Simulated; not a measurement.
All numbers below come from DFT PBE, scalar-relativistic, plane waves, PAW. Settings: cutoff 420 eV, Γ-centred meshes spaced at most about 0.3 Å⁻¹, and about 0.25 Å⁻¹ or finer for metals (2π included), Gaussian smearing. No spin polarisation.

The zero of energy is the elements' standard structures at the same level; no fitted shifts are applied.

All energies are static (0 K, no zero-point motion). The comparison covers the computed candidates alone. Weakly bound directions are ill-defined at this level, which has no dispersion term. The reference form of S is held partly by dispersion forces, which this level lacks.

A search for In4S3 gave 7 distinct relaxed structures. Coordination counts S atoms around In (those within 1.25 times the shortest such distance or 1.15 times the sum of covalent radii; the shortest distance is added where it is long for a bond; a slash parts the counts of unlike sites). Cells relaxed within their symmetry can be saddle points.

Question: Which structure of In4S3 came out lowest?

Answer: The one with space group P-6m2 (No. 187), reached from: a cell proposed by chemical analogy. It has a = 3.900 Å, c = 16.469 Å, 31.0 Å³/atom, a gap of 0.05 eV on the mesh. In on its first site is surrounded by 3 S at 2.55 Å and 1 In at 2.83 Å; In on its second site is surrounded by 3 S at 2.88 Å; around S on a site of symmetry 3m lie 3 In at 2.55 Å; around S on a site of symmetry -6m2 lie 6 In at 2.88 Å. Its energy over the elements is −0.413 eV/atom. It lies below the elements, which doesn't yet make it stable against other compounds or structures. An observed structure of this formula, if there is one, may be missing.

```cif
data_structure
_symmetry_space_group_name_H-M 'P-6m2'
_symmetry_Int_Tables_number 187
_cell_length_a 3.9000
_cell_length_b 3.9000
_cell_length_c 16.4695
_cell_angle_alpha 90.000
_cell_angle_beta 90.000
_cell_angle_gamma 120.000
_cell_volume 216.94
loop_
_atom_site_label
_atom_site_type_symbol
_atom_site_symmetry_multiplicity
_atom_site_Wyckoff_symbol
_atom_site_fract_x
_atom_site_fract_y
_atom_site_fract_z
_atom_site_occupancy
In1 In 2 i 0.66667 0.33333 0.91409 1
In2 In 2 h 0.33333 0.66667 0.60929 1
S1 S 2 g 0.00000 0.00000 0.84166 1
S2 S 1 f 0.66667 0.33333 0.50000 1
```

Question: How much higher is the R3m structure with 25.0 Å³/atom and coordination In 3/6/6 from 3.1 Å (reached from: a relaxed cell, shaken at random and relaxed again)?

Answer: 31 meV/atom. It has no gap on its mesh.

Question: How much higher is the R-3m structure with 24.8 Å³/atom and coordination In 3/6 (reached from: a cell proposed by chemical analogy)?

Answer: 41 meV/atom. It has no gap on its mesh.

Some structure types and database cells were kept out of the candidates from the start, so a known form may be missing.
